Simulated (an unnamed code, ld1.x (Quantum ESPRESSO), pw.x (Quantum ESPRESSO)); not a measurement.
promethium (Pm): does the PAW potential hold in the solid?

| Quantity | Value |
| --- | --- |
| Element | Pm (Z = 61) |
| Generator | ld1.x (Quantum ESPRESSO) 7.5 |
| Type | PAW |
| Functional | PBE |
| Relativity | scalar-relativistic |
| Frozen core | [Kr] 4d10 |
| Valence charge | 15 |
| Reference configuration | 4f5 5s2 5p6 5d1 6s1 6p0 |
| Partial waves | 5s (bound): rcut 2.00, rcutus 2.60 bohr; 6s (bound): rcut 2.00, rcutus 2.60 bohr; 5p (bound): rcut 2.60, rcutus 3.30 bohr; 6p (bound, empty): rcut 2.60, rcutus 3.30 bohr; 5d (bound): rcut 2.35, rcutus 2.95 bohr; 5d channel at 0.25 Ry: rcut 2.35, rcutus 2.95 bohr; 4f (bound): rcut 1.15, rcutus 1.60 bohr; 4f channel at 0.25 Ry: rcut 1.15, rcutus 1.60 bohr |
| Local potential | all-electron potential smoothed inside 1.75 bohr (lloc = -2) |
| Core correction | a·sin(br)/r model core inside 0.85 bohr |
| Augmentation charge | BESSEL, radius 1.10 bohr |

Atomic tests: configuration tests: test run stopped at test 1 of 7 (negative rho); lowest eigenvalue of the overlap operator: -0.37 (p channel); it is negative, so in a basis up to 400 Ry S is not positive definite.

Crystal test: bcc Pm in pw.x 7.5, no spin, 12³ k-points, Fermi–Dirac smearing 0.01 Ry, cutoffs 110/880 Ry. The lattice is a test structure that the element need not adopt, and mesh and smearing are coarse. Spin polarisation and strong correlation are left out, which matters for this element.

pw.x input:

```
&control
  calculation='scf', prefix='x', pseudo_dir='./', outdir='./tmp', tstress=.true., disk_io='none'
/
&system
  ibrav=0, nat=1, ntyp=1, ecutwfc=110, ecutrho=880, nbnd=15,
  occupations='smearing', smearing='fd', degauss=0.01
/
&electrons
  conv_thr=1e-09, mixing_beta=0.4, electron_maxstep=70
/
ATOMIC_SPECIES
Pm 1.0 Pm.UPF
CELL_PARAMETERS angstrom
  -1.87556427 1.87556427 1.87556427
  1.87556427 -1.87556427 1.87556427
  1.87556427 1.87556427 -1.87556427
ATOMIC_POSITIONS crystal
Pm 0.0000 0.0000 0.0000
K_POINTS automatic
12 12 12 0 0 0
```

```bash
pw.x < Pm.scf.in > Pm.scf.out
```

Task: How does the run end?

Result: Failed (cdiaghg: S matrix not positive definite). The atomic test gives a lowest overlap eigenvalue of -0.37 in the p channel. The largest radius (3.30 bohr) exceeds half the bond length (3.07 bohr), so the spheres overlap, which is one possible source of error among others. The ghost test of this file was not conclusive. Its overlap operator is not positive definite. Atomic configuration tests: test run stopped at test 1 of 7 (negative rho). The log shows:

```
Message from routine setup:
     using ibrav=0 with symmetry is DISCOURAGED, use correct ibrav instead
     lattice parameter (alat)  =       6.1389  a.u.
     unit-cell volume          =     178.0953 (a.u.)^3
     number of electrons       =        15.00
     number of Kohn-Sham states=           15
     kinetic-energy cutoff     =     110.0000  Ry
     charge density cutoff     =     880.0000  Ry
     scf convergence threshold =      1.0E-09
     Exchange-correlation= SLA  PW   PBX  PBC
     number of k points=    72  Fermi-Dirac smearing, width (Ry)=  0.0100
     Error in routine cdiaghg (38):
     S matrix not positive definite
```
